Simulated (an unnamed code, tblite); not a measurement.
# WSe2 with GFN1-xTB from a Python script

These are simulated results from tblite 0.8.0, not measurements. The cell was built from a prototype and was relaxed with r2SCAN+rVV10 in plane waves (unnamed code). It may be hypothetical. It is a pair of stacked sheets, repeated along a and b, with vacuum along c. All runs are without spin polarisation.

The sheet's in-plane cell has a = 3.298 Å, b = 3.298 Å (γ = 120.0°), and its outermost atoms lie 10.50 Å apart along the normal. W is surrounded by 6 Se at 2.53 Å; Se is surrounded by 3 W at 2.53 Å.

tblite solves periodic systems at the zone centre alone, so the script builds a cluster of 3×3×1 conventional cells (54 atoms), which folds in a coarse mesh of k points.

run.py reads:

```python
import json
from ase import Atoms
from ase.build import make_supercell
from ase.units import Bohr, GPa, Hartree
from tblite.interface import Calculator

atoms = Atoms(['W', 'Se', 'Se', 'W', 'Se', 'Se'],
              cell=[[3.29814333, 0.0, 0.0], [-1.64907166, 2.85627591, 0.0], [0.0, 0.0, 44.81555088]],
              scaled_positions=[[0.333333333, 0.666666667, 0.232392531], [0.666666667, 0.333333333, 0.269566302], [0.666666667, 0.333333333, 0.195239714], [0.0, 0.0, 0.392390595], [0.666666667, 0.333333333, 0.429543413], [0.666666667, 0.333333333, 0.355216825]],
              pbc=True)
cluster = make_supercell(atoms, [[3, 0, 0], [0, 3, 0], [0, 0, 1]])
calc = Calculator('GFN1-xTB', cluster.numbers, cluster.positions / Bohr, lattice=cluster.cell[:] / Bohr, periodic=cluster.pbc)
calc.set('temperature', 0.02 / Hartree)
calc.set('max-iter', 150)
res = calc.singlepoint()
levels = res.get('orbital-energies') * Hartree
nv = round(res.get('orbital-occupations').sum() / 2)
cells = len(cluster) // len(atoms)
out = {'energy_per_cell': res.get('energy') * Hartree / cells, 'homo': levels[nv - 1], 'lumo': levels[nv],
       'stress': (-res.get('virial') * Hartree / cluster.get_volume() / GPa).tolist(), 'charges': res.get('charges')[:len(atoms)].tolist(), 'electrons': 2 * nv / cells}
json.dump(out, open('results.json', 'w'))
for key, value in out.items():
    print(key, value)
```

Command: `python run.py`.

The log:

```
------------------------------------------------------------
  cycle        total energy    energy error   density error
------------------------------------------------------------
      1     -164.2886100428  -1.6428235E+02   7.0750825E-01
      2     -164.2878536080   7.5643481E-04   4.4994088E-01
      3     -163.7640981762   5.2375543E-01   1.9969997E-01
      4     -163.7716396743  -7.5414981E-03   7.9804643E-02
      5     -164.3203130330  -5.4867336E-01   5.5210872E-03
      6     -164.3203888719  -7.5838909E-05   3.7112984E-03
      7     -164.3204466577  -5.7785757E-05   7.3481757E-05
      8     -164.3204467414  -8.3680646E-08   3.4755190E-05
      9     -164.3204467753  -3.3973890E-08   2.1652989E-05
     10     -164.3204467961  -2.0742675E-08   8.8712453E-06
------------------------------------------------------------

energy_per_cell -496.8207899405431
homo -9.444765992702369
lumo -7.419212014228006
stress [[-0.2616048861943506, -1.411454849645062e-05, -2.3212334161859037e-07], [-1.4114548496509461e-05, -0.2616210083189744, -7.439102368021691e-07], [-2.3212334170560953e-07, -7.43910236794481e-07, -0.8534822574707311]]
charges [0.0713566282797845, -0.03826403149945967, -0.03310549417699561, 0.07136152745437874, -0.033137149164096075, -0.03823395397483696]
electrons 36.0
```

The cycle table is in hartree for the whole cluster, and the lines after it are in eV (the energy for one cell). The printed stress is in GPa and positive in compression, and the pressure is its mean diagonal, here averaged over the vacuum too.

GFN1-xTB gives a gap of 2.03 eV. On the same cell, plane-wave PBE (unnamed code, 12×12×1 k points and the special points) gives a gap of 1.58 eV and r2SCAN a gap of 1.71 eV; on shared hosts these took about 37 and 87 core-seconds on the 6-atom cell. Spin-orbit coupling, left out in all these runs, can cut or reorder the gap by tenths of an eV, up to about 1 eV with Pb or Bi. xTB was fitted to molecules, so gaps, charges and pressures of solids can be far off, and the gap also depends on the size of the cluster.

xTB was fitted mostly to molecules, and a small cluster samples few k points, so gaps, pressures and kinks along a curve can be far from a solid's.

No spin-orbit coupling is included; it can move band edges with weight on the heavy atoms by tenths of an eV.
